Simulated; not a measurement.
Method: DFT PBE, scalar-relativistic, plane waves, PAW. All cells share a 420 eV cutoff and Γ-centred k meshes spaced at most about 0.3 Å⁻¹ (about 0.25 or finer for metals, 2π included). Spin is collinear in cells that carry moments; the others ran without spin or lost their moments.

These are static total energies at zero pressure.

Two relaxed structures of Ta3RhN4:

A. (no moments)

```xyz
8
Lattice="4.4086 0.0000 0.0000 0.0000 4.4086 0.0000 0.0000 0.0000 4.4086" Properties=species:S:1:pos:R:3 pbc="T T T"
Ta    0.0000    0.0000    2.2043
Ta    0.0000    2.2043    0.0000
Ta    2.2043    0.0000    0.0000
Rh    2.2043    2.2043    2.2043
N     0.0000    0.0000    0.0000
N     2.2043    2.2043    0.0000
N     2.2043    0.0000    2.2043
N     0.0000    2.2043    2.2043
```

B. (parallel moments up to 0.2 μB)

```xyz
8
Lattice="3.5317 0.0000 0.0000 0.0000 3.5317 0.0000 0.0000 0.0000 7.9688" Properties=species:S:1:pos:R:3 pbc="T T T"
Ta    0.0000    0.0000    0.0000
Ta    1.7658    1.7658    5.6820
Ta    1.7658    1.7658    2.2868
Rh    0.0000    0.0000    3.9844
N     0.0000    1.7658    6.6871
N     1.7658    0.0000    6.6871
N     0.0000    1.7658    1.2818
N     1.7658    0.0000    1.2818
```

Question: Which would you expect to be lower, and how large is the difference?

Answer: A is lower, by 43 meV/atom. A has Ta and Rh ordered on rock salt sites, space group Pm-3m (No. 221), 10.7 Å³/atom and no gap on its mesh; B has space group P4/mmm (No. 123), 12.4 Å³/atom and no gap. Counting N atoms around Rh and Ta (those within 1.25 times the shortest such distance or 1.15 times the sum of covalent radii; the shortest distance is added where it is long for a bond; a slash parts the counts of unlike sites), A has Ta 6, Rh 6 and B has Ta 4/8, Rh 8 from 3.2 Å. Their magnetic states differ too. The denser one is the lower, and pressure would at first widen the difference. In A, Ta has 6 N at 2.20 Å, 4 Rh at 3.12 Å and 8 Ta at 3.12 Å; Rh is surrounded by 6 N at 2.20 Å and 12 Ta at 3.12 Å; around N on a site of symmetry m-3m lie 6 Ta at 2.20 Å; 1 more site not described. In B, Ta on a site of symmetry 4/mmm is surrounded by 8 N at 2.18 Å; Rh has 8 Ta at 3.02 Å and 8 N at 3.23 Å; around N lie 2 Ta at 2.03 Å, 2 Ta at 2.18 Å, 5 N at 2.50–2.56 Å and 2 Rh at 3.23 Å; 1 more site not described. Both come from invented guesses. The lowest form computed isn't among them: it has space group P4/mmm (No. 123), 11.2 Å³/atom and lies 44 meV/atom below the best shown.

Spin–orbit coupling, which can matter for Ta, is left out. The magnetic state reached may not be the lowest. Cells relaxed within their symmetry can be saddle points. Some types were kept out of the candidates beforehand, so the set may lack a known form.
